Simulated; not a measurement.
A trial cell of Si3Sn2, before relaxation:

```cif
data_structure
_symmetry_space_group_name_H-M 'R-3m:H'
_symmetry_Int_Tables_number 166
_cell_length_a 3.0643
_cell_length_b 3.0643
_cell_length_c 37.5300
_cell_angle_alpha 90.000
_cell_angle_beta 90.000
_cell_angle_gamma 120.000
_cell_volume 305.19
loop_
_atom_site_label
_atom_site_type_symbol
_atom_site_symmetry_multiplicity
_atom_site_Wyckoff_symbol
_atom_site_fract_x
_atom_site_fract_y
_atom_site_fract_z
_atom_site_occupancy
Si1 Si 6 c 0.00000 0.00000 0.30000 1
Si2 Si 3 b 0.33333 0.66667 0.16667 1
Sn1 Sn 6 c 0.66667 0.33333 0.23333 1
```

These are results of an electronic-structure code, DFT PBE, scalar-relativistic, plane waves, PAW, not measurements. Cutoff 420 eV, Gaussian smearing, Γ-centred meshes. Cell and atoms relax first on a coarse mesh and then on a finer one. In between, the cell is made exact in the group found at 0.06 Å. In metals the finer mesh still leaves noise of several meV/atom or more. The steps can't lower the symmetry of their start. No spin polarisation.

A guess keeps its type if space group and coordination stay and the shape of the cell changes little (axis ratios within about 15 %, angles within 6°); the volume may change.

Question: Will the relaxed cell still be of the starting type?

Answer: It doesn't keep its type. The symmetry stays R-3m (No. 166). The volume per atom grows by 7.4 %, from 20.3 to 21.8 Å³. The shortest distance goes from 3.06 Å (Si–Sn, Si–Si and Sn–Sn) to 2.42 Å (Si–Si). The ratio c/a of the conventional cell changes by a factor of 0.53. Counting neighbours within 15 % of an atom's shortest distance, the start has Si 12, Sn 12 and the end Si 3/6, Sn 6. In detail, at the end around Si on a site of symmetry 3m lie 3 Si at 2.42 Å and 3 Sn at 3.08 Å; Si on a site of symmetry -3m has 6 Sn at 2.77 Å; Sn is surrounded by 3 Si at 2.77 Å and 3 Si at 3.08 Å.

```cif
data_structure
_symmetry_space_group_name_H-M 'R-3m:H'
_symmetry_Int_Tables_number 166
_cell_length_a 3.8853
_cell_length_b 3.8853
_cell_length_c 25.0644
_cell_angle_alpha 90.000
_cell_angle_beta 90.000
_cell_angle_gamma 120.000
_cell_volume 327.68
loop_
_atom_site_label
_atom_site_type_symbol
_atom_site_symmetry_multiplicity
_atom_site_Wyckoff_symbol
_atom_site_fract_x
_atom_site_fract_y
_atom_site_fract_z
_atom_site_occupancy
Si1 Si 6 c 0.33333 0.66667 0.98205 1
Si2 Si 3 b 0.66667 0.33333 0.83333 1
Sn1 Sn 6 c 0.00000 0.00000 0.89804 1
```

Formation energies are uncorrected and refer to the elements' standard structures at the same level. The references include grey tin.

Question: At what energy does it end?

Answer: +0.29 eV/atom. The separate elements lie lower, so it is unstable against them.

The last run used a 12×12×12 mesh for its 5-atom cell and Gaussian smearing of 0.10 eV. A structure relaxed within its symmetry needn't be a true minimum.

In counts of neighbours, a slash parts the counts of unlike sites.

Wall times with 5 atoms in the input, where recorded: PBE single point, 7 s; PBE cell relaxation (2 runs), 2 to 3.3 min each. They ran on one thread of Arm Neoverse V2. Launch command: `dft run input.yaml --threads 1 --pin off --max-ram 2560MiB --backend cpu --events-out ev --progress --plain --runs-dir out`. This isn't a like-for-like benchmark. The hosts were shared, and the program was a development build.
